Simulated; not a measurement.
All numbers below come from an electronic-structure code, DFT PBE, scalar-relativistic, plane waves, PAW. Settings: cutoff 420 eV, Γ-centred meshes spaced at most about 0.3 Å⁻¹ (2π included), Gaussian smearing. No spin polarisation.

All energies are static (0 K, no zero-point motion).

Two relaxed structures of Tl3ICl2:

A.

```
CELL_PARAMETERS angstrom
4.03923 0.00000 0.00000
0.00000 4.03923 0.00000
0.00000 0.00000 12.06028
ATOMIC_POSITIONS crystal
Tl 0.50000 0.50000 0.18537
Tl 0.50000 0.50000 0.50000
Tl 0.50000 0.50000 0.81463
I 0.00000 0.00000 0.00000
Cl 0.00000 0.00000 0.34164
Cl 0.00000 0.00000 0.65836
```

B.

```
CELL_PARAMETERS angstrom
4.74111 0.00000 0.00000
0.00000 4.74111 0.00000
0.00000 0.00000 10.42301
ATOMIC_POSITIONS crystal
Tl 0.00000 0.50000 0.34876
Tl 0.50000 0.00000 0.65124
Tl 0.50000 0.50000 0.00000
I 0.00000 0.00000 0.00000
Cl 0.00000 0.50000 0.63104
Cl 0.50000 0.00000 0.36896
```

**Question.** Which would you expect to be lower, and how large is the difference?

**Answer.** A is lower, by 5 meV/atom. A has I and Cl ordered on caesium chloride sites, space group P4/mmm (No. 123), 32.8 Å³/atom and a gap of 1.79 eV on its mesh; B has space group P-4m2 (No. 115), 39.0 Å³/atom and a gap of 1.56 eV. The shortest distance is 3.42 Å (Tl–Cl) in A and 2.94 Å (Tl–Cl) in B. In A, Tl on a site of symmetry 4mm is surrounded by 4 Cl at 3.42 Å, 4 I at 3.63 Å, 1 Tl at 3.79 Å, 4 Tl at 4.04 Å and 1 Tl at 4.47 Å; I is surrounded by 8 Tl at 3.63 Å, 4 I at 4.04 Å and 2 Cl at 4.12 Å; Cl is surrounded by 8 Tl at 3.42–3.44 Å, 5 Cl at 3.82–4.04 Å and 1 I at 4.12 Å; 1 more site not described. In B, around Tl on a site of symmetry 2mm lie 1 Cl at 2.94 Å and 4 Cl at 3.36 Å; around I lie 4 Tl at 3.35 Å; Cl has 1 Tl at 2.94 Å and 4 Tl at 3.36 Å; 1 more site not described. Both come from invented guesses. The lowest form computed isn't among them: it has I and Cl ordered on rock salt sites, space group P-3m1 (No. 164), 38.0 Å³/atom and lies 55 meV/atom below the best shown.

No dispersion correction is applied, so the spacing and binding between layers, chains or molecules are poorly described (P-4m2), and this can change margins and order among such cells. These runs have no spin–orbit coupling, which can matter for I and Tl. Kohn–Sham gaps at this level usually fall short of measured ones. The missing spin–orbit coupling can work the other way here. Cells relaxed within their symmetry can be saddle points. Some structure types and database cells were kept out of the candidates from the start, so a known form may be missing.
